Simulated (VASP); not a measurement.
**CaF2 in VASP: one cell, several levels of theory**

What does VASP give for CaF2 (fluorite), under +2.0 % biaxial strain in x and y, free along z, the cell held fixed? Runs: PBE, r2SCAN. The results are then set beside those of the unnamed code for the same cell.

The runs shown are made with VASP 6.6.1. PAW datasets, plane waves. Calculated at 0 K for a non-magnetic cell.

### Step 1. The system as given

The cell comes from an earlier relaxation with r2SCAN in another program, then strained, with the atoms relaxed again.

Space group I4/mmm (No. 139), tetragonal; a = 3.923 Å, c = 5.381 Å in the conventional setting, 13.80 Å³ an atom. Around Ca lie 8 F at 2.38 Å; around F lie 4 Ca at 2.38 Å and 2 F at 2.69 Å.

As a file:

```
CELL_PARAMETERS angstrom
0.00000 2.77398 2.69065
2.77398 0.00000 2.69065
2.77398 2.77398 0.00000
ATOMIC_POSITIONS crystal
Ca 0.00000 0.00000 0.00000
F 0.25000 0.25000 0.25000
F 0.75000 0.75000 0.75000
```

### Step 2. PBE

File INCAR:

```
ENCUT = 520.000000
SIGMA = 0.020000
EDIFF = 1.00e-07
GGA = PE
PREC = Accurate
IBRION = -1
ISIF = 2
ISMEAR = -1
NBANDS = 19
NELM = 120
NSW = 0
LASPH = .TRUE.
LCHARG = .TRUE.
LELF = .TRUE.
LWAVE = .FALSE.
LREAL = .FALSE.
```

File KPOINTS:

```
KPOINTS created by Atomic Simulation Environment
0
Gamma
8 8 8
0 0 0
```

File KPOINTS_OPT:

```
special points
6
Reciprocal
0.0000000000 0.0000000000 0.0000000000 1
0.5000000000 0.0000000000 0.5000000000 1
0.6250000000 0.2500000000 0.6250000000 1
0.3750000000 0.3750000000 0.7500000000 1
0.5000000000 0.5000000000 0.5000000000 1
0.5000000000 0.2500000000 0.7500000000 1
```

File POSCAR:

```
Ca F
 1.0000000000000000
     0.0000000000000000    2.7739848333000001    2.6906520933000002
     2.7739848333000001    0.0000000000000000    2.6906520933000002
     2.7739848333000001    2.7739848333000001    0.0000000000000000
 Ca  F
   1   2
Cartesian
  0.0000000000000000  0.0000000000000000  0.0000000000000000
  1.3869924166500001  1.3869924166500001  1.3453260466500001
  4.1609772499500002  4.1609772499500002  4.0359781399500001
```

The run uses the recommended PBE PAW datasets (24 valence electrons a neutral cell).

The run is started by

```bash
$ mpirun -np 1 vasp_std
```

Standard output, without the iteration lines:

```text
POSCAR found type information on POSCAR CaF
 POSCAR found :  2 types and       3 ions
 LDA part: xc-table for (Slater+PW92), standard interpolation
 POSCAR, INCAR and KPOINTS ok, starting setup
 FFT: planning ... GRIDC
 FFT: planning ... GRID_SOFT
 FFT: planning ... GRID
 WAVECAR not read
 entering main loop
 Start KPOINTS_OPT (optional k-point list driver)
k-point batch [1-6\6]
```

OSZICAR:

```text
N       E                     dE             d eps       ncg     rms          rms(c)
DAV:   1     0.211843943400E+03    0.21184E+03   -0.13486E+04  2242   0.128E+03
DAV:   2    -0.763030970656E+01   -0.21947E+03   -0.21236E+03  2669   0.346E+02
DAV:   3    -0.182653175397E+02   -0.10635E+02   -0.10592E+02  2531   0.807E+01
DAV:   4    -0.186360356415E+02   -0.37072E+00   -0.36991E+00  3566   0.119E+01
DAV:   5    -0.186385262505E+02   -0.24906E-02   -0.24905E-02  2498   0.114E+00    0.802E+00
DAV:   6    -0.173063611180E+02    0.13322E+01   -0.55771E+00  2437   0.160E+01    0.302E+00
DAV:   7    -0.173057319257E+02    0.62919E-03   -0.11763E-01  2586   0.338E+00    0.173E+00
DAV:   8    -0.173253950343E+02   -0.19663E-01   -0.40786E-02  2420   0.217E+00    0.225E-01
DAV:   9    -0.173277188821E+02   -0.23238E-02   -0.76671E-03  2692   0.644E-01    0.132E-01
DAV:  10    -0.173285960018E+02   -0.87712E-03   -0.19093E-03  2389   0.345E-01    0.239E-02
DAV:  11    -0.173286079172E+02   -0.11915E-04   -0.13725E-04  2616   0.955E-02    0.148E-02
DAV:  12    -0.173286085955E+02   -0.67822E-06   -0.19190E-05  2725   0.441E-02    0.279E-03
DAV:  13    -0.173286087039E+02   -0.10840E-06   -0.43861E-06  2533   0.178E-02    0.516E-03
DAV:  14    -0.173286086694E+02    0.34451E-07   -0.18840E-06  2437   0.972E-03    0.422E-04
DAV:  15    -0.173286086866E+02   -0.17229E-07   -0.13597E-08  1767   0.133E-03
   1 F= -.17328609E+02 E0= -.17328609E+02  d E =-.800566E-13
       N       E                     dE             ncg
DAV:   1     0.177864807130E+04   -0.51737E+04      228
DAV:   2     0.504390327836E+03   -0.12743E+04      267
DAV:   3     0.445255338423E+03   -0.59135E+02      249
DAV:   4     0.443022973741E+03   -0.22324E+01      364
DAV:   5     0.443001688209E+03   -0.21286E-01      249
DAV:   6     0.443001131255E+03   -0.55695E-03      351
DAV:   7     0.443001127978E+03   -0.32768E-05      243
DAV:   8     0.443001127911E+03   -0.66562E-07      249
```

The lines after F= are the extra pass for the points of KPOINTS_OPT, at fixed density; their E is not a total energy.

From OUTCAR:

```text
k-points           NKPTS =     59   k-points in BZ     NKDIM =     59   number of bands    NBANDS=     19

   NELECT =      24.0000    total number of electrons

   dimension x,y,z NGX =    30 NGY =   30 NGZ =   30
   dimension x,y,z NGXF=    60 NGYF=   60 NGZF=   60

  energy-cutoff  :      520.00
  volume of cell :       41.41
      direct lattice vectors                 reciprocal lattice vectors
     0.000000000  2.773984833  2.690652093    -0.180246119  0.180246119  0.185828559
     2.773984833  0.000000000  2.690652093     0.180246119 -0.180246119  0.185828559
     2.773984833  2.773984833  0.000000000     0.180246119  0.180246119 -0.185828559

 k-points in reciprocal lattice and weights: KPOINTS created by Atomic Simulation Env
   0.00000000  0.00000000  0.00000000       0.002
   0.12500000  0.00000000  0.00000000       0.016
   0.25000000  0.00000000  0.00000000       0.016
   0.37500000  0.00000000  0.00000000       0.016
   0.50000000  0.00000000  0.00000000       0.008
   0.12500000  0.12500000  0.00000000       0.004
   0.25000000  0.12500000  0.00000000       0.016
   0.37500000  0.12500000  0.00000000       0.016
[... 51 more k-points ...]

 E-fermi :  -0.4434

 k-point     1 :       0.0000    0.0000    0.0000
  band No.  band energies     occupation
      1     -37.1628      2.00000
      2     -20.9462      2.00000
      3     -20.1942      2.00000
      4     -18.1093      2.00000
      5     -18.0978      2.00000
      6     -18.0978      2.00000
      7      -3.1567      2.00000
      8      -3.0820      2.00000
      9      -3.0820      2.00000
     10      -1.3713      2.00000
     11      -1.3713      2.00000
     12      -1.1605      2.00000
     13       6.1131      0.00000
     14       7.9515      0.00000
     15       8.1475      0.00000
     16      10.0015      0.00000
     17      10.0015      0.00000
     18      10.1042      0.00000
     19      15.7041      0.00000

 k-point     2 :       0.1250    0.0000    0.0000
  band No.  band energies     occupation
      1     -37.1583      2.00000
      2     -20.9841      2.00000
      3     -20.2325      2.00000
      4     -18.1113      2.00000
      5     -18.1041      2.00000
      6     -18.0342      2.00000
      7      -3.0721      2.00000
      8      -3.0179      2.00000
      9      -2.9721      2.00000
     10      -1.5185      2.00000
     11      -1.4368      2.00000
     12      -1.2652      2.00000
     13       6.5081      0.00000
     14       7.9968      0.00000
     15       8.1658      0.00000
     16       9.8744      0.00000
     17       9.9686      0.00000
     18      10.0427      0.00000
     19      15.0385      0.00000

 k-point     3 :       0.2500    0.0000    0.0000
  band No.  band energies     occupation
      1     -37.1476      2.00000
      2     -21.0477      2.00000
      3     -20.3555      2.00000
      4     -18.1234      2.00000
      5     -18.1192      2.00000
      6     -17.8669      2.00000
      7      -2.8710      2.00000
      8      -2.8514      2.00000
      9      -2.6913      2.00000
     10      -1.8659      2.00000
     11      -1.6016      2.00000
     12      -1.4824      2.00000
     13       7.4027      0.00000
     14       8.1064      0.00000
     15       8.2118      0.00000
     16       9.6496      0.00000
     17       9.8882      0.00000
     18       9.9349      0.00000
     19      13.7547      0.00000

 k-point     4 :       0.3750    0.0000    0.0000
  band No.  band energies     occupation
      1     -37.1368      2.00000
      2     -21.0698      2.00000
      3     -20.5206      2.00000
      4     -18.1357      2.00000
      5     -18.1343      2.00000
      6     -17.6943      2.00000
      7      -2.6548      2.00000
      8      -2.6278      2.00000
      9      -2.4166      2.00000
     10      -2.1681      2.00000
     11      -1.7896      2.00000
     12      -1.7251      2.00000
     13       8.1484      0.00000
     14       8.2165      0.00000
     15       8.3100      0.00000
     16       9.6146      0.00000
     17       9.8059      0.00000
     18       9.8374      0.00000
     19      12.7668      0.00000

[... the tables of k-points 5 to 59 left out ...]

  Total       -0.0258374     -0.0258374      0.8771920      0.0000000     -0.0000000      0.0000000
  in kB       -0.9996875     -0.9996875     33.9398195      0.0000000     -0.0000000      0.0000000
  external PRESSURE =      10.6468149 kB  Pullay stress =       0.0000000 kB

 POSITION                                       TOTAL-FORCE (eV/Angst)
 -----------------------------------------------------------------------------------
      0.00000      0.00000      0.00000         0.000000     -0.000000     -0.000000
      1.38699      1.38699      1.34533         0.000000      0.000000     -0.000000
      4.16098      4.16098      4.03598        -0.000000     -0.000000      0.000000
 -----------------------------------------------------------------------------------
    total drift:                                0.000000     -0.000000      0.000000

  FREE ENERGIE OF THE ION-ELECTRON SYSTEM (eV)
  ---------------------------------------------------
  free  energy   TOTEN  =       -17.3286086866 eV

  energy  without entropy=      -17.3286086866  energy(sigma->0) =      -17.32860869
```

Hardware: 1 MPI rank of Intel Xeon 6975P-C, shared host.

The levels at the points of KPOINTS_OPT are read from vasprun.xml.

Band energies at the special points (eV, zero at the top of v, the last band that the electrons fill by count):

```tsv
point	v−1	v	c	c+1
Γ	-0.44	-0.23	7.05	8.88
X	-0.32	-0.17	7.93	9.23
U	-0.50	-0.27	8.21	9.43
K	-0.58	-0.09	8.17	9.60
L	-0.95	-0.93	9.17	9.20
W	-0.38	-0.13	8.22	9.58
```

Gap with PBE: 7.05 eV, valence top at (0.50, 0.50, 0.00), conduction bottom at Γ. Least direct gap: 7.27 eV. The pressure is 1.06 GPa; the forces vanish within 0.01 eV/Å.

The maps below are laid out on this run's own conventional cell (a, b, c = 3.923, 3.923, 5.381 Å).

Density in a lattice plane of the grid's cell (edges 3.92 and 5.38 Å, at 0.000 of the third edge), which holds Ca and F.

Ten even steps from ' ' (0.01 e/Å³) to '@' (13.98 e/Å³):
```
==--::..                      ..::--
::::..                          ..::
                ..::..              
              ::++**++::            
            ..--##@@##--..          
              ::++**++::            
                ..::..              
                                    
                                    
                                    
                                    
                                    
                ..::..              
              ::++**++::            
            ..--##@@##--..          
              ::++**++::            
                ..::..              
::::..                          ..::
==--::..                      ..::--
====--..                      ..--==
```
Columns run along the first of these edges and rows up along the second, over one cell in 18 and 20 even steps from the bottom left corner. Atoms in the plane (fractional): Ca at (0.00, 0.00), F at (0.50, 0.75), F at (0.50, 0.25).

ELF in the same plane.

Ten even steps from '0' (0.00) to '9' (0.82):
```
678851012321015887
899721368886312799
886213799999731268
331026999899962013
000037997579973000
000147999899974100
000136899999863100
000013578887531000
000001122322110000
000000000000000000
000001122322110000
000013578887531000
000136899999863100
000147999899974100
000037997579973000
331026999899962013
886213799999731268
899721368886312799
678851012321015887
458972000000027985
```
Columns run along the first of these edges and rows up along the second, over one cell in 18 and 20 even steps from the bottom left corner. Atoms in the plane (fractional): Ca at (0.00, 0.00), F at (0.50, 0.75), F at (0.50, 0.25).

Both are smooth fields of the valence electrons: close to the nuclei they are not physical.

Outside the cores ELF peaks at 0.83 in the shell around F, 0.5 Å from F.

### Step 3. Single point with r2SCAN

File INCAR:

```
ENCUT = 520.000000
SIGMA = 0.010000
EDIFF = 1.00e-07
ALGO = Normal
METAGGA = R2SCAN
PREC = Accurate
IBRION = -1
ISIF = 2
ISMEAR = 0
NBANDS = 19
NELM = 120
NSW = 0
LASPH = .TRUE.
LCHARG = .FALSE.
LWAVE = .FALSE.
LREAL = .FALSE.
```

KPOINTS is that of step 2.

KPOINTS_OPT is that of step 2.

POSCAR is that of step 2.

The run is started by

```bash
$ mpirun -np 1 vasp_std
```

Printed to the terminal (iteration lines stand in OSZICAR):

```text
POSCAR found type information on POSCAR CaF
 POSCAR found :  2 types and       3 ions
 -----------------------------------------------------------------------------
|                                                                             |
|                                                                             |
|     You enforced a specific xc type in the INCAR file but a different       |
|     I HOPE YOU KNOW WHAT YOU ARE DOING!                                     |
|                                                                             |
 -----------------------------------------------------------------------------

 LDA part: xc-table for (None), standard interpolation
 POSCAR, INCAR and KPOINTS ok, starting setup
 FFT: planning ... GRIDC
 FFT: planning ... GRID_SOFT
 FFT: planning ... GRID
 WAVECAR not read
 entering main loop
 Start KPOINTS_OPT (optional k-point list driver)
k-point batch [1-6\6]
```

OSZICAR:

```text
N       E                     dE             d eps       ncg     rms          rms(c)
DAV:   1     0.204617107496E+03    0.20462E+03   -0.13704E+04  2242   0.131E+03
DAV:   2    -0.221835037537E+02   -0.22680E+03   -0.21957E+03  2653   0.357E+02
DAV:   3    -0.333246831648E+02   -0.11141E+02   -0.11088E+02  2613   0.836E+01
DAV:   4    -0.337472116992E+02   -0.42253E+00   -0.42097E+00  3627   0.126E+01
DAV:   5    -0.337496246490E+02   -0.24129E-02   -0.24127E-02  2490   0.112E+00    0.704E+00
DAV:   6    -0.259025991025E+02    0.78470E+01   -0.26798E+00  2696   0.148E+01    0.302E+00
DAV:   7    -0.259338117326E+02   -0.31213E-01   -0.97762E-01  2673   0.696E+00    0.204E+00
DAV:   8    -0.259811477050E+02   -0.47336E-01   -0.57084E-01  2356   0.605E+00    0.149E+00
DAV:   9    -0.259363158466E+02    0.44832E-01   -0.22385E-01  2485   0.352E+00    0.101E-01
DAV:  10    -0.259366327703E+02   -0.31692E-03   -0.66711E-03  2590   0.778E-01    0.142E-01
DAV:  11    -0.259365259429E+02    0.10683E-03   -0.25838E-03  2409   0.382E-01    0.419E-02
DAV:  12    -0.259364945743E+02    0.31369E-04   -0.18513E-04  2561   0.112E-01    0.103E-02
DAV:  13    -0.259364924492E+02    0.21251E-05   -0.51967E-06  2593   0.214E-02    0.511E-03
DAV:  14    -0.259364918458E+02    0.60339E-06   -0.10734E-06  2699   0.782E-03    0.128E-03
DAV:  15    -0.259364917430E+02    0.10288E-06   -0.42909E-07  2395   0.474E-03    0.881E-04
DAV:  16    -0.259364917214E+02    0.21510E-07   -0.75014E-09  1337   0.743E-04
   1 F= -.25936492E+02 E0= -.25936492E+02  d E =-.612389-103
       N       E                     dE             ncg
DAV:   1     0.169392904265E+04   -0.52584E+04      228
DAV:   2     0.368574078942E+03   -0.13254E+04      267
DAV:   3     0.308783998063E+03   -0.59790E+02      249
DAV:   4     0.306549148292E+03   -0.22348E+01      364
DAV:   5     0.306526837042E+03   -0.22311E-01      249
DAV:   6     0.306526224436E+03   -0.61261E-03      361
DAV:   7     0.306526220485E+03   -0.39504E-05      243
DAV:   8     0.306526220400E+03   -0.85371E-07      255
```

Parts of OUTCAR:

```text
k-points           NKPTS =     59   k-points in BZ     NKDIM =     59   number of bands    NBANDS=     19

   NELECT =      24.0000    total number of electrons

   dimension x,y,z NGX =    30 NGY =   30 NGZ =   30
   dimension x,y,z NGXF=    60 NGYF=   60 NGZF=   60

  energy-cutoff  :      520.00
  volume of cell :       41.41
      direct lattice vectors                 reciprocal lattice vectors
     0.000000000  2.773984833  2.690652093    -0.180246119  0.180246119  0.185828559
     2.773984833  0.000000000  2.690652093     0.180246119 -0.180246119  0.185828559
     2.773984833  2.773984833  0.000000000     0.180246119  0.180246119 -0.185828559

 k-points in reciprocal lattice and weights: KPOINTS created by Atomic Simulation Env
   0.00000000  0.00000000  0.00000000       0.002
   0.12500000  0.00000000  0.00000000       0.016
   0.25000000  0.00000000  0.00000000       0.016
   0.37500000  0.00000000  0.00000000       0.016
   0.50000000  0.00000000  0.00000000       0.008
   0.12500000  0.12500000  0.00000000       0.004
   0.25000000  0.12500000  0.00000000       0.016
   0.37500000  0.12500000  0.00000000       0.016
[... 51 more k-points ...]

 E-fermi :  -1.3514

 k-point     1 :       0.0000    0.0000    0.0000
  band No.  band energies     occupation
      1     -38.9606      2.00000
      2     -22.6465      2.00000
      3     -21.9158      2.00000
      4     -19.0308      2.00000
      5     -19.0191      2.00000
      6     -19.0191      2.00000
      7      -3.7170      2.00000
      8      -3.6402      2.00000
      9      -3.6402      2.00000
     10      -1.9441      2.00000
     11      -1.9441      2.00000
     12      -1.7315      2.00000
     13       6.2099      0.00000
     14       8.2136      0.00000
     15       8.4184      0.00000
     16      10.3579      0.00000
     17      10.3579      0.00000
     18      10.4623      0.00000
     19      16.0035      0.00000

 k-point     2 :       0.1250    0.0000    0.0000
  band No.  band energies     occupation
      1     -38.9561      2.00000
      2     -22.6723      2.00000
      3     -21.9523      2.00000
      4     -19.0329      2.00000
      5     -19.0254      2.00000
      6     -18.9694      2.00000
      7      -3.6328      2.00000
      8      -3.5766      2.00000
      9      -3.5321      2.00000
     10      -2.0856      2.00000
     11      -2.0082      2.00000
     12      -1.8342      2.00000
     13       6.6000      0.00000
     14       8.2552      0.00000
     15       8.4315      0.00000
     16      10.2289      0.00000
     17      10.3244      0.00000
     18      10.3997      0.00000
     19      15.3240      0.00000

 k-point     3 :       0.2500    0.0000    0.0000
  band No.  band energies     occupation
      1     -38.9453      2.00000
      2     -22.7108      2.00000
      3     -22.0672      2.00000
      4     -19.0450      2.00000
      5     -19.0405      2.00000
      6     -18.8350      2.00000
      7      -3.4316      2.00000
      8      -3.4107      2.00000
      9      -3.2562      2.00000
     10      -2.4223      2.00000
     11      -2.1707      2.00000
     12      -2.0500      2.00000
     13       7.4911      0.00000
     14       8.3571      0.00000
     15       8.4651      0.00000
     16       9.9887      0.00000
     17      10.2426      0.00000
     18      10.2900      0.00000
     19      14.0497      0.00000

 k-point     4 :       0.3750    0.0000    0.0000
  band No.  band energies     occupation
      1     -38.9344      2.00000
      2     -22.7075      2.00000
      3     -22.2272      2.00000
      4     -19.0572      2.00000
      5     -19.0555      2.00000
      6     -18.6929      2.00000
      7      -3.2136      2.00000
      8      -3.1871      2.00000
      9      -2.9850      2.00000
     10      -2.7206      2.00000
     11      -2.3583      2.00000
     12      -2.2937      2.00000
     13       8.3318      0.00000
     14       8.4609      0.00000
     15       8.5277      0.00000
     16       9.8062      0.00000
     17      10.1590      0.00000
     18      10.1891      0.00000
     19      13.1710      0.00000

[... the tables of k-points 5 to 59 left out ...]

  Total       -0.8040860     -0.8040860      0.1256410      0.0000000      0.0000000     -0.0000000
  in kB      -31.1112427    -31.1112427      4.8612305      0.0000000      0.0000000     -0.0000000
  external PRESSURE =     -19.1204183 kB  Pullay stress =       0.0000000 kB

 POSITION                                       TOTAL-FORCE (eV/Angst)
 -----------------------------------------------------------------------------------
      0.00000      0.00000      0.00000         0.000000     -0.000000     -0.000000
      1.38699      1.38699      1.34533        -0.000000     -0.000000     -0.000000
      4.16098      4.16098      4.03598         0.000000      0.000000      0.000000
 -----------------------------------------------------------------------------------
    total drift:                                0.000000     -0.000000      0.000000

  FREE ENERGIE OF THE ION-ELECTRON SYSTEM (eV)
  ---------------------------------------------------
  free  energy   TOTEN  =       -25.9364917214 eV

  energy  without entropy=      -25.9364917214  energy(sigma->0) =      -25.93649172
```

Hardware: 1 MPI rank of Intel Xeon 6975P-C, shared host.

The levels at the points of KPOINTS_OPT are read from vasprun.xml.

Levels at the named points, in eV from the top of band v (v: the last filled band by count, c: the next):

```tsv
point	v−1	v	c	c+1
Γ	-0.44	-0.23	7.71	9.72
X	-0.31	-0.17	8.56	10.14
U	-0.49	-0.27	8.85	10.33
K	-0.57	-0.08	8.81	10.44
L	-0.95	-0.93	9.98	10.01
W	-0.37	-0.13	8.86	10.41
```

The r2SCAN gap is 7.71 eV and indirect ((0.50, 0.50, 0.00) to Γ), with 7.94 eV as the least direct one. Pressure: -1.91 GPa; the forces vanish within 0.01 eV/Å.

### Step 4. Results

| level | gap (eV) | pressure (GPa) | unnamed code: gap (eV) | unnamed code: pressure (GPa) |
| --- | --- | --- | --- | --- |
| PBE | 7.05 | 1.06 | 7.07 | 0.83 |
| r2SCAN | 7.71 | -1.91 | 7.72 | -2.42 |

The gap runs from 7.05 eV (PBE) to 7.71 eV (r2SCAN). At this one volume the pressure spans -1.9 GPa (r2SCAN) to 1.1 GPa (PBE): PBE wants the largest cell and r2SCAN the smallest. The two programs agree on the gap within 0.03 eV, far less than the spread between functionals. Datasets and cutoffs are each program's own.

Wall-clock times with 3 atoms in the input: PBE single point, 24 s; r2SCAN single point, 1.7 min. They ran on one MPI rank of Intel Xeon 6975P-C. This isn't a like-for-like benchmark. The machines were shared with other jobs.
